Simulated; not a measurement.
# AgCl: a single-point run

The task is a single-point run on AgCl. The structure is shown as the input types it. The cell is built on a prototype (zincblende) and needn't be the phase found in nature.

Method: density functional or hybrid calculation with the settings of its input, plane waves.

4 further runs of the same task are left out: 4 that didn't finish.

## (1) Starting point

It takes space group F-43m (No. 216, cubic). Conventional cell: a = 5.986 Å, b = 5.986 Å, c = 5.986 Å, α = 90.00°, β = 90.00°, γ = 90.00°. Ag (site symmetry -43m) is surrounded by 4 Cl at 2.59 Å. Cl (site symmetry -43m) has 4 Ag at 2.59 Å as nearest neighbours.

As a file:

```
CELL_PARAMETERS angstrom
0.00000 2.99325 2.99325
2.99325 0.00000 2.99325
2.99325 2.99325 0.00000
ATOMIC_POSITIONS crystal
Ag 0.00000 0.00000 0.00000
Cl 0.25000 0.25000 0.25000
```

## (2) Input and run

input.yaml reads:

```yaml
crystal:
  lattice:
    - [0.0, 2.9932461729, 2.9932461729]
    - [2.9932461729, 0.0, 2.9932461729]
    - [2.9932461729, 2.9932461729, 0.0]
  atoms:
    - { symbol: Ag, position: [0.0, 0.0, 0.0] }
    - { symbol: Cl, position: [0.25, 0.25, 0.25] }
kpoints:
  mp_grid: { grid: [6, 6, 6] }
hamiltonian:
  xc: r2scan
scf:
  occupations: { method: cold, width: 4 }
  n_extra_bands: 4
output:
  forces: true
  stress: true
  eigenvalues: true
```

Launch:

```console
dft run input.yaml --threads 4 --pin off --max-ram 3686MiB --backend cpu --events-out ev --progress --plain --runs-dir out
```

**Question.** How will this run end, and is anything wrong with its input?

The run converged and reported no error. Convergence says nothing about whether the input makes sense.

The suspect setting: scf.occupations.width is 4. A smearing this wide moves electrons out of filled levels into empty ones.

To check: set scf.occupations.width to 0.001.

Of two timed runs behind this (inputs of 2 atoms), the shorter took 1.5 s of wall time and the longer 2 s, on 4 threads of Arm Neoverse V1. The hosts were shared with other jobs. The program was a development build.
